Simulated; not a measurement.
# InTe: the cost of one run

Program: an electronic-structure code. Level of theory: DFT PBE, scalar-relativistic, plane waves, PAW. These are calculated values, not measurements.

1 further run of the same task is left out (set aside as unsound or not needed).

## Step 1: The structure to begin with

Symmetry: Fm-3m, No. 225, cubic system. Conventional cell: a = 6.289 Å, b = 6.289 Å, c = 6.289 Å, α = 90.00°, β = 90.00°, γ = 90.00°. In (site symmetry m-3m) is surrounded by 6 Te at 3.14 Å. Te (site symmetry m-3m) is surrounded by 6 In at 3.14 Å.

As a file:

```xyz
2
Lattice="-2.2235 2.2235 3.1445 2.2235 -2.2235 3.1445 2.2235 2.2235 -3.1445" Properties=species:S:1:pos:R:3 pbc="T T T"
In    0.0000    0.0000    3.1445
Te    0.0000    0.0000    0.0000
```

It is the end of an earlier relaxation with the same method, from a distorted copy of a database structure. At a tolerance of 0.05 Å it has space group Fm-3m (No. 225); it has 31.09 Å³/atom, an uncorrected energy of -0.30 eV/atom over the elements and, on its mesh, gap none (metal).

## Step 2: The cell scaled to 0.97 of its volume

Input file input.yaml:

```yaml
crystal:
  lattice:
    - [-2.2010696754, 2.2010696754, 3.112749268]
    - [2.2010696754, -2.2010696754, 3.112749268]
    - [2.2010696754, 2.2010696754, -3.112749268]
  atoms:
    - { symbol: In, position: [0.5, 0.5, 0.0] }
    - { symbol: Te, position: [0.0, 0.0, 0.0] }
basis:
  ecutwfc: 420
kpoints:
  mp_grid: { grid: [18, 18, 18] }
hamiltonian:
  xc: pbe
scf:
  occupations: { method: gaussian, width: 0.1 }
output:
  forces: true
  stress: true
  eigenvalues: true
relax:
  adjacent_minimum: "off"
  f_tol: 0.01
  max_steps: 30
  cell: { stress_tol: 0.1, fix: [volume] }
```

Launch:

```
dft run input.yaml --threads 1 --pin off --max-ram 2560MiB --backend cpu --events-out ev --progress --plain --runs-dir out
```

What time and memory should one allow on 1 thread of Arm Neoverse V2, shared host?

About 54 s, with a peak of 0.71 GiB.
